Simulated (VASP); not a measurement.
Ti2Sn: relaxation of cell and atoms with PBE

Ti2Sn:

```
CELL_PARAMETERS angstrom
0.00000 4.01127 4.01127
4.01127 0.00000 4.01127
4.01127 4.01127 0.00000
ATOMIC_POSITIONS crystal
Ti 0.65852 0.02444 0.65852
Ti 0.65852 0.65852 0.65852
Ti 0.02444 0.65852 0.65852
Ti 0.65852 0.65852 0.02444
Sn 0.25000 0.25000 0.25000
Sn 0.50000 0.50000 0.50000
```

The cell was built by a generator and needn't be a form met in nature.

```json
{
 "Program": "VASP 6.6.1",
 "Task": "relaxation of cell and atoms",
 "Functional": "PBE",
 "Potentials or basis": "VASP PAW PBE potentials, release 64 (Ti_sv, Sn_d)",
 "Cutoff": "520 eV",
 "k mesh": "4 × 4 × 4",
 "Occupations": "gaussian, width 0.15 eV",
 "Spin": "no spin polarisation",
 "Further INCAR settings": "PREC = Normal; ALGO = Fast; EDIFF = 0.0001; IBRION = 2; EDIFFG = -0.08; NSW = 24; ISIF = 3"
}
```

| Item | Value |
| --- | --- |
| Relaxed volume | 36.84 Å³/atom |
| Relaxed cell | a = 6.787 Å, b = 6.787 Å, c = 6.787 Å, α = 60.00°, β = 60.00°, γ = 60.00° |
| Space group after relaxing (to 0.05 Å) | F-43m (No. 216) |
| Energy gained by relaxing | 1188.8 meV/atom |
| Ionic steps | 7 |
| Pressure after relaxing | 0.3 GPa |
| Largest force after relaxing | 0.040 eV/Å |
| Band gap on the k mesh | none (metal or under the smearing width) |

Forces on the atoms (eV/Å):
```
Ti   0.023 -0.023  0.023
Ti  -0.023 -0.023 -0.023
Ti  -0.023  0.023  0.023
Ti   0.023  0.023 -0.023
Sn   0.000  0.000  0.000
Sn   0.000  0.000  0.000
```

The path:
```csv
step,energy change (eV),largest force (eV/Å),pressure (GPa),volume (Å³)
1,0.0000,1.3991,35.65,129.08
2,-5.9649,0.6021,-26.36,240.76
3,-6.8013,0.4216,0.43,200.45
4,-6.9019,0.4964,3.41,202.09
5,-7.0740,0.7532,-0.01,220.86
6,-7.0739,0.7317,0.50,218.70
7,-7.1328,0.0398,0.30,221.02
```

Final structure:
```
CELL_PARAMETERS angstrom
0.00000 4.79884 4.79884
4.79884 0.00000 4.79884
4.79884 4.79884 0.00000
ATOMIC_POSITIONS crystal
Ti 0.65638 0.03086 0.65638
Ti 0.65638 0.65638 0.65638
Ti 0.03086 0.65638 0.65638
Ti 0.65638 0.65638 0.03086
Sn 0.25000 0.25000 0.25000
Sn 0.50000 0.50000 0.50000
```

Levels at points of the mesh, in eV from the Fermi level:
```
           k point  band 35  band 36  band 37  band 38  band 39  band 40  band 41  band 42
(0.00, 0.00, 0.00)    -0.76    -0.76    -0.07    -0.07    -0.07    -0.05    -0.05     1.33
(0.50, 0.00, 0.00)    -0.61    -0.18    -0.18     0.06     0.20     0.20     0.54     0.54
(0.50, 0.50, 0.00)    -0.70    -0.51    -0.23    -0.01     0.04     0.04     0.13     0.67
```

It took 5.1 min on 1 thread of Intel(R) Xeon(R) 6975P-C (Granite Rapids) (shared host), peak memory 0.21 GiB.

Caveat: the volume moved by over 15 % at a fixed basis, so the end points are rough.
